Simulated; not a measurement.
Runs of the program on AgAu. The structure is tetragonal, space group P4/mmm (No. 123). Conventional cell: a = 3.057 Å, b = 3.057 Å, c = 4.295 Å, α = 90.00°, β = 90.00°, γ = 90.00°. Ag (site symmetry 4/mmm) has 8 Au at 3.05 Å and 4 Ag at 3.06 Å as nearest neighbours. Au (site symmetry 4/mmm) has 8 Ag at 3.05 Å and 4 Au at 3.06 Å as nearest neighbours. The cell was built by a generator and needn't be a form met in nature.

```tsv
task	level	cell	k mesh	cutoff (eV)	points for each segment of the path	mesh quality	gap on the mesh (eV)	pressure (GPa)	relaxed volume (Å³/atom)
band structure	r2SCAN	as given	9 × 9 × 6	500	14	not flagged	none	-12.0	-
single point	r2SCAN0	as given	5 × 5 × 3	500	-	coarse	none	(a)	-
relaxation of cell and atoms	PBEsol+D4	relaxed	9 × 9 × 6	420	-	not flagged	none	0.0	16.42
single point	r2SCANh	as given	5 × 5 × 3	500	-	coarse	none	-11.9	-
relaxation of cell and atoms	RPBE+D4	relaxed	9 × 9 × 6	420	-	not flagged	none	0.0	16.96
relaxation of cell and atoms	RPBE+D3(BJ)	relaxed	9 × 9 × 6	420	-	not flagged	none	0.0	(b)
band structure	HSEsol	as given	5 × 5 × 3	420	4	coarse	none	-14.4	-
relaxation of cell and atoms	BLYP	relaxed	9 × 9 × 6	420	-	not flagged	none	0.0	(c)
```

Alike in all rows: potentials or basis built-in PAW; no spin polarisation; smearing fermi-dirac 0.05 eV.

Q: Fill in the values left out.

A: (a) -11.7; (b) 14.59; (c) 19.30.

Caveats: some runs use coarse meshes; the PAW data sets come from PBE, with cores solved anew for the run's functional, which leaves a small shift of forces and pressure; the plane-wave basis is chosen anew once the cell has moved, so the energies of steps on either side of that aren't comparable (some runs); the thresholds are loose for stress (some runs); the volume moved by over 15 % (some runs); pairwise dispersion overbinds metals, which lowers pressure and volume (some runs); spin-orbit coupling is left out, which moves the levels of the heavy elements (some runs).

A k mesh can miss the band edges, and the runs leave out spin-orbit coupling on Ag, Au.

A gap of «none» marks a metal or a gap under the smearing width.

Runs at the PBE level aren't shown here.

Time and hardware: 8 timed runs behind this (inputs of 2 atoms) needed 8.2 s to 3.4 min of wall time each (median 24 s), on 2 threads of AMD EPYC (Zen 3) or Intel Xeon at 2.7 GHz. For example: r2SCAN band structure, 8.2 s; BLYP cell relaxation, 14 s; RPBE+D4 cell relaxation, 24 s; r2SCANh single point, 24 s; r2SCAN0 single point, 27 s; HSEsol band structure, 3.4 min. Launch command: `dft run input.yaml --threads 2 --pin off --max-ram 5632MiB --backend cpu --events-out ev --progress --plain --runs-dir out`. This isn't a like-for-like benchmark. The hosts were shared, so the times are rough. The program was a development build.
